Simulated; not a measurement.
## Equation of state of chromium, fcc

The calculation used DFT, BLYP, plane waves (420 eV) with PAW, scalar-relativistic. The PAW files were generated under PBE, with cores re-solved for the functional.

The cell is scaled uniformly from the relaxed one, with fractional coordinates and shape fixed. Energies are extrapolated to zero smearing, pressures are those at the given smearing. Magnetic state: spin not included.

```
V (Å³/atom)  E − E₀ (meV/atom)  P (GPa)
     10.811              143.7    35.94
     11.303               58.0    21.38
     11.794               12.7     9.56
     12.286                0.0    -0.02
     12.777               13.9    -7.78
     13.269               49.2   -14.05
     13.760              101.9   -19.12
```

Problem. Fit a third-order Birch-Murnaghan equation.

Solution. V₀ = 12.26 Å³/atom, B₀ = 217 GPa, B₀′ = 4.2.

Cost: 7 timed runs behind this (BLYP equation of state) took 0.99 to 1.5 s of wall time each (median 1.1 s), on 2 threads (processor not recorded). The program was a development build.
